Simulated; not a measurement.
# NiAl/LiH/NiAl under bias, part 3 of 5

What current flows through NiAl/LiH/NiAl, and is the curve linear and symmetric? Both electrodes are NiAl B2(001); the barrier is LiH rock salt(001) (non-polar). In the first transport cell, after relaxation, the nearest pair of electrode and barrier is Ni–Li at 3.10 Å, along the normal, at the lower face and Ni–Li at 3.10 Å, along the normal, at the upper one. All share a net of side 2.863 Å, which strains the lower electrode by -0.9 % and the barrier by +1.0 %, against typed lattice constants near PBE's. The first steps treat the bulk electrodes alone.

PBE DFT, plane waves, PAW files (the session's first sound run).

So far. Step 3 (Relaxation): The largest force component on a free atom ends at 0.014 eV/Å. At one or more of this run's solves the program warned of density in the dipole ramp over its bound, where dipole, forces and levels can be off.

### 4. The voltage sweep

This step: PBE DFT, plane waves, PAW files; current against voltage, self-consistent between two reservoirs.

System of this step: NiAl/LiH/NiAl. The cell holds 36 atoms: 16 Ni, 14 Al, 3 H and 3 Li. Its edges and angles: a = 2.863 Å, b = 2.863 Å, c = 64.949 Å, α = 90.0°, β = 90.0°, γ = 90.0°. Regions: left electrode, 15 atoms (8 Ni and 7 Al); barrier, 6 atoms (3 H and 3 Li); right electrode, 15 atoms (8 Ni and 7 Al). Vacuum lies along c.

Under bias the potential drop changes the barrier, so density and potential are solved anew at each voltage between two reservoirs. The leads must hold the reservoirs as well as the screening charge.

The input, input.yaml:

```yaml
crystal:
  lattice:
    - [2.863, 0.0, 0.0]
    - [0.0, 2.863, 0.0]
    - [0.0, 0.0, 64.9490408847]
  atoms:
    - { symbol: Ni, position: [0.0, 0.0, 0.1077768032] }
    - { symbol: Al, position: [0.5, 0.5, 0.1303951789] }
    - { symbol: Ni, position: [0.0, 0.0, 0.1530135545] }
    - { symbol: Al, position: [0.5, 0.5, 0.1756319301] }
    - { symbol: Ni, position: [0.0, 0.0, 0.1982503058] }
    - { symbol: Al, position: [0.5, 0.5, 0.2208686814] }
    - { symbol: Ni, position: [0.0, 0.0, 0.243487057] }
    - { symbol: Al, position: [0.5, 0.5, 0.2661054327] }
    - { symbol: Ni, position: [0.0, 0.0, 0.2887238083] }
    - { symbol: Al, position: [0.5, 0.5, 0.3113421839] }
    - { symbol: Ni, position: [0.0, 0.0, 0.3339605596] }
    - { symbol: Al, position: [0.5, 0.5, 0.3565789352] }
    - { symbol: Ni, position: [0.0, 0.0, 0.3791973108] }
    - { symbol: Al, position: [0.5, 0.5, 0.4018156865] }
    - { symbol: Ni, position: [0.0, 0.0, 0.4221314842] }
    - { symbol: H, position: [0.5, 0.5, 0.4696572433] }
    - { symbol: Li, position: [0.0, 0.0, 0.4697902487] }
    - { symbol: H, position: [0.0, 0.0, 0.4999577149] }
    - { symbol: Li, position: [0.5, 0.5, 0.5000425257] }
    - { symbol: H, position: [0.5, 0.5, 0.5303429894] }
    - { symbol: Li, position: [0.0, 0.0, 0.5302099892] }
    - { symbol: Ni, position: [0.0, 0.0, 0.5778685258] }
    - { symbol: Al, position: [0.5, 0.5, 0.5981843135] }
    - { symbol: Ni, position: [0.0, 0.0, 0.6208026892] }
    - { symbol: Al, position: [0.5, 0.5, 0.6434210648] }
    - { symbol: Ni, position: [0.0, 0.0, 0.6660394404] }
    - { symbol: Al, position: [0.5, 0.5, 0.6886578161] }
    - { symbol: Ni, position: [0.0, 0.0, 0.7112761917] }
    - { symbol: Al, position: [0.5, 0.5, 0.7338945673] }
    - { symbol: Ni, position: [0.0, 0.0, 0.756512943] }
    - { symbol: Al, position: [0.5, 0.5, 0.7791313186] }
    - { symbol: Ni, position: [0.0, 0.0, 0.8017496942] }
    - { symbol: Al, position: [0.5, 0.5, 0.8243680699] }
    - { symbol: Ni, position: [0.0, 0.0, 0.8469864455] }
    - { symbol: Al, position: [0.5, 0.5, 0.8696048211] }
    - { symbol: Ni, position: [0.0, 0.0, 0.8922231968] }
kpoints:
  mp_grid: { grid: [10, 10, 1] }
scf:
  occupations: { method: fermi_dirac, width: 0.1 }
  max_iter: 150
hamiltonian:
  xc: pbe
output:
  current_voltage:
    bias: [0.2, 1.0, -0.2, -1.0]
    kmesh: [18, 18]
    leads: [[6, 8], [28, 30]]
    electrode_ends: [14, 21]
  write_potential: true
  write_density: true
  volumetric_format: npy
  elf: true
```

Command:

```
$ dft run input.yaml --threads 4 --pin off --max-ram 16384MiB --backend cpu --events-out ev --progress --plain --runs-dir out
```

Numbers of over 12 decimals in the logs are rounded to 6 here.

Log:

```text
[...]
Crystal: 36 atoms, lattice volume = 532.372 Å³
Basis set: ecut = 420 eV, 10421 PW (Γ)
Bands: 207, of which v1, the nominal top of the filled ones, is band 171 counted from 1 (170 counted from 0)
Symmetry: 8 space group operations
[...]
k-points: 21 of 100
[...]
SCF iter   1: F=—  HF=-101638.844830 eV  |F-HF|=—  |Δ(HF+E_count)|=         —  Δρ=7.04e-3  dr2=6.69e0  ethr=1.77e-3  ⟨swp⟩=8.7  Hψ=20166  notcnv=0  defer=145
[...]
SCF iter  10: F=-101638.787952 eV  HF=-101638.787952 eV  |F-HF|=6.99e-8  |Δ(HF+E_count)|=   1.23e-7  Δρ=3.60e-6  dr2=7.16e-8  ethr=2.92e-11  ⟨swp⟩=14.1  Hψ=18686  notcnv=0
SCF 1 converged in 10 iterations: F = -101638.787952 eV  dr2 = 7.16e-8
[...]
bias +0 V, iteration  1: dr2 4.04e-2 eV, mean Fermi level 8.5368 eV
bias +0 V, iteration  2: dr2 3.63e-3 eV, mean Fermi level 8.5409 eV
bias +0 V, iteration  3: dr2 2.92e-3 eV, mean Fermi level 8.5335 eV
bias +0 V, iteration  4: dr2 4.93e-5 eV, mean Fermi level 8.5373 eV
bias +0 V, iteration  5: dr2 1.21e-5 eV, mean Fermi level 8.5377 eV
bias +0 V, iteration  6: dr2 4.04e-6 eV, mean Fermi level 8.5378 eV
bias +0 V, iteration  7: dr2 1.08e-6 eV, mean Fermi level 8.5379 eV
bias +0 V, iteration  8: dr2 1.04e-7 eV, mean Fermi level 8.5378 eV
bias +0 V, iteration  9: dr2 1.56e-8 eV, mean Fermi level 8.5378 eV
bias +0.2 V, iteration  1: dr2 4.30e1 eV, mean Fermi level 8.5432 eV
bias +0.2 V, iteration  2: dr2 8.93e0 eV, mean Fermi level 8.5373 eV
bias +0.2 V, iteration  3: dr2 2.58e-1 eV, mean Fermi level 8.5418 eV
bias +0.2 V, iteration  4: dr2 2.76e-3 eV, mean Fermi level 8.5380 eV
bias +0.2 V, iteration  5: dr2 1.99e-5 eV, mean Fermi level 8.5387 eV
bias +0.2 V, iteration  6: dr2 1.52e-5 eV, mean Fermi level 8.5386 eV
bias +0.2 V, iteration  7: dr2 1.60e-6 eV, mean Fermi level 8.5386 eV
bias +0.2 V, iteration  8: dr2 4.55e-7 eV, mean Fermi level 8.5386 eV
bias +0.2 V, iteration  9: dr2 1.30e-7 eV, mean Fermi level 8.5385 eV
bias +0.2 V, iteration 10: dr2 1.75e-8 eV, mean Fermi level 8.5385 eV
bias +1 V, iteration  1: dr2 3.83e2 eV, mean Fermi level 8.5935 eV
bias +1 V, iteration  2: dr2 9.40e1 eV, mean Fermi level 8.5243 eV
bias +1 V, iteration  3: dr2 1.22e1 eV, mean Fermi level 8.5726 eV
bias +1 V, iteration  4: dr2 3.71e-1 eV, mean Fermi level 8.5460 eV
bias +1 V, iteration  5: dr2 3.40e-2 eV, mean Fermi level 8.5455 eV
bias +1 V, iteration  6: dr2 7.26e-3 eV, mean Fermi level 8.5474 eV
bias +1 V, iteration  7: dr2 3.28e-3 eV, mean Fermi level 8.5482 eV
bias +1 V, iteration  8: dr2 1.16e-3 eV, mean Fermi level 8.5489 eV
bias +1 V, iteration  9: dr2 2.43e-4 eV, mean Fermi level 8.5486 eV
bias +1 V, iteration 10: dr2 4.48e-5 eV, mean Fermi level 8.5488 eV
bias +1 V, iteration 11: dr2 8.42e-6 eV, mean Fermi level 8.5488 eV
bias +1 V, iteration 12: dr2 2.26e-6 eV, mean Fermi level 8.5486 eV
bias +1 V, iteration 13: dr2 1.57e-6 eV, mean Fermi level 8.5486 eV
bias +1 V, iteration 14: dr2 6.40e-7 eV, mean Fermi level 8.5486 eV
bias +1 V, iteration 15: dr2 2.20e-7 eV, mean Fermi level 8.5486 eV
bias +1 V, iteration 16: dr2 9.76e-8 eV, mean Fermi level 8.5486 eV
bias -0.2 V, iteration  1: dr2 1.12e-2 eV, mean Fermi level 8.5389 eV
bias -0.2 V, iteration  2: dr2 4.15e-3 eV, mean Fermi level 8.5377 eV
bias -0.2 V, iteration  3: dr2 1.19e-4 eV, mean Fermi level 8.5387 eV
bias -0.2 V, iteration  4: dr2 1.50e-5 eV, mean Fermi level 8.5385 eV
bias -0.2 V, iteration  5: dr2 3.55e-5 eV, mean Fermi level 8.5387 eV
[...]
bias -1 V, iteration  5: dr2 2.64e-2 eV, mean Fermi level 8.5455 eV
bias -1 V, iteration  6: dr2 6.23e-3 eV, mean Fermi level 8.5475 eV
bias -1 V, iteration  7: dr2 3.08e-3 eV, mean Fermi level 8.5485 eV
bias -1 V, iteration  8: dr2 1.06e-3 eV, mean Fermi level 8.5491 eV
bias -1 V, iteration  9: dr2 2.10e-4 eV, mean Fermi level 8.5488 eV
bias -1 V, iteration 10: dr2 3.95e-5 eV, mean Fermi level 8.5490 eV
bias -1 V, iteration 11: dr2 6.92e-6 eV, mean Fermi level 8.5490 eV
bias -1 V, iteration 12: dr2 1.97e-6 eV, mean Fermi level 8.5488 eV
bias -1 V, iteration 13: dr2 1.23e-6 eV, mean Fermi level 8.5488 eV
bias -1 V, iteration 14: dr2 5.96e-7 eV, mean Fermi level 8.5488 eV
bias -1 V, iteration 15: dr2 1.53e-7 eV, mean Fermi level 8.5488 eV
bias -1 V, iteration 16: dr2 7.90e-8 eV, mean Fermi level 8.5488 eV
transmission: 229 of 2255 steps passed
transmission: 451 of 2255 steps passed
[...]
transmission: 2255 of 2255 steps passed
WARN: The output density's exchange-correlation potential varies sharply where the density is thin. Do not read a vacuum level from v_tot or v_xc, or from such a field of the output density. On a cell that repeats whose density bears no net charge and no dipole along the vacuum's axis use v_es (v_loc + v_h of the components); under efield.dipole_correction with no amplitude use v_es + v_field, which holds any externa [...]
SCF converged after 10 iterations
Free energy (F): -101638.787952 eV
[...]
Internal energy: -101638.286770 eV  (E = F + TS)
E sigma→0 (E₀):  -101638.537361 eV
Entropy (-TS):   -0.501182 eV (-13.922 meV/atom)
Fermi energy:    8.534620 eV
[...]
--- Band table (eV; the first three rows and the last of 21) ---
  k-point 0: bands = [... 167 lower, 8.0127, 8.0127, 8.1039, 8.2370, 8.3882, 8.9213, 9.0226, 9.8685, ... 32 higher]
  k-point 1: bands = [... 167 lower, 7.9610, 7.9728, 8.1503, 8.3562, 8.4842, 9.0809, 9.1764, 10.0408, ... 32 higher]
  k-point 2: bands = [... 167 lower, 7.9908, 8.1492, 8.2536, 8.6442, 8.7260, 9.4349, 9.5058, 10.2963, ... 32 higher]
  k-point 20: bands = [... 167 lower, 9.1548, 9.1549, 9.1549, 9.9048, 9.9048, 9.9054, 9.9054, 10.1455, ... 32 higher]
--- Current–voltage curve ---
  leads      : [6, 8] from 7.00 to 26.10 and [28, 30] from 38.85 to 57.95 Å, reservoirs outside 19.15 and 45.80
  electrodes : end at 27.42 and 37.53 Å
  density    : 253 bands, filled at a thermal energy of 1.000e-1 eV; current at 300 K
  bias (V)   current (A)   every other point   every other energy   edges, levels   drop (V)   electrons moved   misfit (meV)   iterations
        +0      0.0000e0            0.0000e0             0.0000e0        0.0000e0     +0.000            0.00e0           26.8   9
      +0.2     1.0236e-6           1.0222e-6            1.0236e-6      4.6295e-13     +0.191           1.61e-3           26.7   10
        +1     3.5097e-6           3.5090e-6            3.5100e-6      9.2474e-12     +0.960           7.01e-3           27.4   16
      -0.2    -1.0203e-6          -1.0189e-6           -1.0203e-6      4.1090e-13     -0.191          -1.68e-3           26.7   8
        -1    -3.5169e-6          -3.5161e-6           -3.5172e-6      9.1037e-12     -0.960          -6.99e-3           27.5   16
  At 0 V the conductance is 4.9329e-6 S, 6.0181e13 S/m².
  At 0.2, 1, -0.2, -1 V, more electrons lie in bound states, which couple to no lead and are filled by their side, than have moved since 0 V: before a thin film that holds them the field can be low. See output.current_voltage.electrode_ends.
```

Elapsed: 34 min, on 4 threads of Arm Neoverse V1, shared host; peak memory 4.8 GiB.

Numbers from this step:

```
free energy              : -101638.7880 eV
Fermi energy             : 8.535 eV
conductance at zero bias : 6.02e13 S/m²
```

Checks by voltage:

```csv
bias (V),current density (ampere/m²),current on every other mesh point (ampere),drop across the junction (V),electrons moved,electrons in bound states,"misfit, lower lead (eV)","misfit, upper lead (eV)",iterations
-1,-4.29e13,-3.52e-6,-0.9601,-0.006986,0.02501,0.02381,0.02748,16
-0.2,-1.24e13,-1.02e-6,-0.1909,-0.001678,0.008486,0.02619,0.02669,8
0,0,0,0,0,0,0.02676,0.02677,9
0.2,1.25e13,1.02e-6,0.1909,0.001614,0.008572,0.02667,0.0262,10
1,4.28e13,3.51e-6,0.9603,0.007011,0.02466,0.02741,0.02381,16
```

Cell area 8.197 Å^2. The current through one cell by bias:

```csv
bias (V),current through one cell (μA)
-1.000,-3.52
-0.200,-1.02
0.000,0
0.200,1.02
1.000,3.51
```

Bias 0 V. Transmission and channels, zone mean against energy, zero at the mean Fermi level:

```csv
energy (eV),transmission,"channels, left","channels, right"
-0.259,0.153,1.10,1.10
-0.233,0.137,1.12,1.12
-0.207,0.125,1.10,1.10
-0.181,0.114,1.10,1.10
-0.155,0.104,1.05,1.05
-0.129,0.0951,0.985,0.985
-0.103,0.0869,0.985,0.985
-0.078,0.0797,0.997,0.997
-0.052,0.0733,1.01,1.01
-0.026,0.0677,1.01,1.01
0.000,0.0627,1.05,1.05
0.026,0.0583,1.07,1.07
0.052,0.0544,1.07,1.07
0.078,0.0509,1.02,1.02
0.103,0.0478,1.05,1.05
0.129,0.0450,1.05,1.05
0.155,0.0425,1.03,1.03
0.181,0.0402,1.01,1.01
0.207,0.0381,1.03,1.03
0.233,0.0363,0.985,0.985
0.259,0.0347,0.935,0.935
```

Bias 1 V. The transmission and channels, zone mean by energy, zero at the mean Fermi level:

```csv
energy (eV),transmission,"channels, left","channels, right"
-0.776,0.0114,0.590,1.15
-0.750,0.0219,0.590,1.12
-0.724,0.00590,0.540,1.10
-0.698,0.00291,0.528,1.10
-0.646,0.00112,0.503,1.10
-0.620,0.00279,0.404,0.985
-0.569,0.00433,0.423,0.997
-0.517,0.00120,0.383,1.01
-0.491,0.00424,0.410,1.03
-0.439,6.4e-4,0.457,1.07
-0.388,6.3e-4,0.494,1.05
-0.362,4.4e-4,0.531,1.05
-0.310,0.00634,0.855,1.01
-0.284,0.0169,0.892,1.03
-0.233,0.0358,0.941,0.935
-0.181,0.0643,1.04,0.935
-0.155,0.0815,1.09,0.960
-0.103,0.105,1.08,0.861
-0.078,0.107,1.15,0.861
-0.052,0.104,1.12,0.861
-0.026,0.0977,1.08,0.861
0.000,0.0906,1.06,0.861
0.026,0.0832,1.07,0.873
0.052,0.0762,1.07,0.861
0.103,0.0641,1.10,0.886
0.155,0.0546,1.15,0.836
0.181,0.0507,1.12,0.861
0.233,0.0442,1.12,0.849
0.284,0.0391,1.10,0.849
0.310,0.0369,1.10,0.824
0.362,0.0330,0.985,0.75
0.388,0.0313,0.997,0.75
0.439,0.0285,1.01,0.75
0.491,0.0264,1.07,0.75
0.517,0.0255,1.07,0.701
0.569,0.0237,1.02,0.701
0.620,0.0224,1.03,0.639
0.646,0.0219,1.01,0.639
0.698,0.0210,0.985,0.627
0.724,0.0206,0.935,0.627
0.776,0.0199,0.935,0.614
```

Bias -1 V. Table of transmission and channels, zone mean by energy, zero at the mean Fermi level:

```csv
energy (eV),transmission,"channels, left","channels, right"
-0.776,0.0143,1.15,0.590
-0.724,0.00461,1.10,0.540
-0.672,0.00104,1.10,0.528
-0.620,0.00262,0.985,0.404
-0.569,0.00823,0.997,0.423
-0.517,0.00115,1.01,0.383
-0.465,8.3e-4,1.07,0.407
-0.414,9.1e-4,1.02,0.432
-0.336,7.6e-4,1.03,0.617
-0.284,0.0181,1.03,0.892
-0.233,0.0358,0.935,0.941
-0.181,0.0664,0.935,1.04
-0.129,0.0978,0.960,1.13
-0.078,0.107,0.861,1.15
-0.026,0.0972,0.861,1.08
0.000,0.0899,0.861,1.06
0.026,0.0825,0.873,1.07
0.078,0.0692,0.886,1.06
0.129,0.0585,0.886,1.10
0.181,0.0502,0.861,1.12
0.233,0.0439,0.849,1.12
0.284,0.0388,0.849,1.10
0.336,0.0345,0.775,0.985
0.414,0.0294,0.75,1.02
0.465,0.0272,0.75,1.03
0.517,0.0254,0.701,1.07
0.569,0.0236,0.701,1.02
0.620,0.0223,0.639,1.03
0.672,0.0213,0.627,1.03
0.724,0.0205,0.627,0.935
0.776,0.0198,0.614,0.935
```

Hartree potential energy less that at 0 V, planar mean against z:

```csv
z (Å),0.2 V (eV),1 V (eV),-0.2 V (eV),-1 V (eV)
0.0,-8.9e-4,0.00585,-7.2e-4,0.00606
2.5,0.0455,0.238,-0.0468,-0.225
5.0,0.0899,0.458,-0.0896,-0.443
7.5,0.101,0.510,-0.0986,-0.487
10.0,0.100,0.509,-0.0990,-0.488
12.5,0.0989,0.505,-0.0980,-0.487
15.0,0.0968,0.496,-0.0948,-0.475
17.5,0.0957,0.488,-0.0936,-0.469
20.0,0.0958,0.486,-0.0943,-0.472
22.5,0.0952,0.481,-0.0943,-0.473
25.0,0.0974,0.492,-0.0963,-0.476
27.5,0.100,0.503,-0.0988,-0.486
30.0,0.0424,0.195,-0.0477,-0.319
32.5,-0.00384,-0.0717,-0.00486,-0.0707
35.0,-0.0492,-0.320,0.0403,0.199
37.5,-0.0989,-0.486,0.100,0.502
40.0,-0.0965,-0.477,0.0976,0.493
42.5,-0.0944,-0.474,0.0953,0.481
45.0,-0.0945,-0.472,0.0959,0.486
47.5,-0.0938,-0.469,0.0959,0.489
50.0,-0.0950,-0.475,0.0970,0.496
52.5,-0.0981,-0.487,0.0989,0.505
55.0,-0.0992,-0.488,0.100,0.509
57.5,-0.0988,-0.488,0.101,0.511
60.0,-0.0890,-0.440,0.0894,0.455
62.5,-0.0460,-0.221,0.0448,0.233
```

Valence density in the ca plane at fractional y = 0.000, with atoms of Ni and Li and H within 0.2 Å of it. It is the smooth field of the valence electrons, not physical close to the nuclei.

Ten steps, logarithmic in the rise over the least value, from '0' (0 e/Å³) to '9' (47 e/Å³), each cell a mean:
```
00000000000000000278731012687310026873100258
00000000000000000134310001343110013442100124
00000000000000000011110000111100001111000011
00000000000000000000000000000000000000000000
00000000000000000000100000111000001110000001
00000000000000000022210001222100012221000112
00000000000000000257521012575210015763100147
00000000000000000389831013798410127984101269
```
Columns run along c (16.0 Å, from fractional 0.00 to 0.25 of the cell), rows up along a (2.9 Å). Atoms in or near the plane, at fractional coordinates: Ni at (0.11, 0.00), Ni at (0.15, 0.00), Ni at (0.20, 0.00), Ni at (0.24, 0.00).

ELF in the ca plane at fractional y = 0.000, with atoms of Ni and Li and H within 0.2 Å of it. It is the smooth field of the valence electrons, not physical close to the nuclei.

Values in units of 1e-1, 5 rows by 16 columns, each cell a mean:
```
 1.7  0.4  5.6  3.7  9.9  5.2  5.6  0.7  1.3  3.9  2.6  2.5  3.9  2.6  2.5  3.9
 1.5  0.6  0.5  1.5  6.3  2.5  0.5  0.6  1.3  1.9  3.5  3.5  2.1  3.9  3.5  2.1
 1.9  0.7  1.3  1.0  1.7  1.1  1.3  0.8  1.5  2.9  4.4  4.3  3.1  4.7  4.4  3.1
 1.4  0.5  0.6  2.2  8.7  3.6  0.6  0.4  1.2  2.1  3.0  3.0  2.2  3.3  3.0  2.2
 1.8  0.5  8.2  4.3 10.0  5.4  8.1  1.1  1.4  4.8  2.6  2.5  4.9  2.5  2.5  4.9
```
Columns run along c (16.0 Å, from fractional 0.43 to 0.68 of the cell), rows up along a (2.9 Å). Atoms in or near the plane, at fractional coordinates: Li at (0.47, 0.00), H at (0.50, 0.00), Li at (0.53, 0.00), Ni at (0.58, 0.00), Ni at (0.62, 0.00), Ni at (0.67, 0.00).

Electrostatic potential energy in the ca plane at fractional y = 0.000, with atoms of Ni and Li and H within 0.2 Å of it. With pseudopotentials it is smooth inside the atoms' cores, unlike the true potential.

Ten even steps from '0' (-55 eV) to '9' (12 eV), each cell a mean:
```
69995101699840027999864589966998646899973003
89998535899974469999987899999999878999996447
99999888999998899999999999999999999999999889
99999999999999999999999999999999999999999999
99999999999999999999999999999999999999999999
99998767899986689999998999999999989999998668
79997213799851148999976789988999767999984115
69985000599830017999853589944898535899972002
```
Columns run along c (16.0 Å, from fractional 0.35 to 0.59 of the cell; values clipped at the 3rd and 97th percentile), rows up along a (2.9 Å). Atoms in or near the plane, at fractional coordinates: Ni at (0.38, 0.00), Ni at (0.42, 0.00), Li at (0.47, 0.00), H at (0.50, 0.00), Li at (0.53, 0.00), Ni at (0.58, 0.00).

All 5 points reached self-consistency. On every other mesh point the currents change by up to 0 %. The leads' potential repeats within 27 meV.

(Continued in part 4 of 5.)

[Logs are printed without paths, hosts, clocks, repeated set-up lines and the standing remarks that a program may print on its own settings, such as how far it seeks lower states.]

[Hosts, paths, dates, database ids (printed as entryN), source tags and the programs' standing remarks are cut or masked in the printed files.]
